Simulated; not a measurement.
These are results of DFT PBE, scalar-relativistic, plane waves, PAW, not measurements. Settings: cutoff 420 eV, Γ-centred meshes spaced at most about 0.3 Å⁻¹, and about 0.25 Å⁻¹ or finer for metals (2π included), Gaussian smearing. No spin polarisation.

Each guess is relaxed in cell and atoms at zero pressure, on a coarse mesh first where it starts far from rest and then on a converged one. The steps can't lower the symmetry of the start, but it can rise. Energies are static (0 K, no zero-point motion).

Two unrelaxed guesses for Li₃SiN₂:

A.

```xyz
6
Lattice="3.2820 0.0000 0.0000 0.0000 3.2820 0.0000 0.0000 0.0000 7.0465" Properties=species:S:1:pos:R:3 pbc="T T T"
Li    1.6410    1.6410    4.7944
Li    1.6410    1.6410    2.2521
Li    1.6410    1.6410    0.0000
Si    0.0000    0.0000    3.5232
N     0.0000    1.6410    3.5232
N     1.6410    0.0000    3.5232
```

B.

```xyz
6
Lattice="4.6319 0.0000 0.0000 -2.3159 4.0114 0.0000 0.0000 0.0000 3.9590" Properties=species:S:1:pos:R:3 pbc="T T T"
Li    2.3160    0.0000    0.0000
Li   -1.1580    2.0057    0.0000
Li    1.1580    2.0057    0.0000
Si    0.0000    0.0000    1.9795
N     2.3160    1.3371    1.2867
N     0.0000    2.6742    2.6723
```

Task: Do they relax into the same structure? If not, which is lower?

Result: No. A ends lower, by 0.45 eV/atom. A: P4/mmm at 12.7 Å³/atom → P4/mmm at 18.3 Å³/atom; B: P-3m1 at 12.3 Å³/atom → P6/mmm at 8.9 Å³/atom. Counting N atoms around Li and Si (those within 1.25 times the shortest such distance or 1.15 times the sum of covalent radii, 1.27 where that leaves under three; the shortest distance is added where it exceeds 1.18 times the sum of covalent radii; a slash parts the counts of unlike sites), the end of A has Li 4/8 from 4.7 Å, Si 4 and the end of B has Li 4, Si 6 from 2.6 Å. End of A. Conventional cell: a = 3.552 Å, c = 8.719 Å. Li on a site of symmetry 4mm has 4 N at 2.09 Å, 1 Li at 2.19 Å, 4 Si at 2.74 Å and 1 Li at 3.26 Å; around Si lie 4 N at 1.78 Å; N is surrounded by 2 Si at 1.78 Å and 4 Li at 2.09 Å; 1 more site not described. End of B. Conventional cell: a = 4.443 Å, c = 3.141 Å. Around Li lie 4 N at 2.03 Å, 4 Li at 2.22 Å and 4 Si at 2.72 Å; Si is surrounded by 6 N at 2.57 Å and 12 Li at 2.72 Å; N has 6 Li at 2.03 Å, 3 N at 2.57 Å and 3 Si at 2.57 Å.

Ends held by symmetry can be saddle points. Neither end is the lowest form computed: that has space group P1 (No. 1) and lies 0.50 eV/atom below the better end. Weakly bound directions are ill-defined at this level, which has no dispersion term (P4/mmm), and this can change margins and order among such cells. In P4/mmm, P6/mmm an odd number of electrons in the primitive cell allows no gap without spin; a larger cell or a magnetic state could open one. Some types were kept out of the candidates beforehand, so the set may lack a known form.
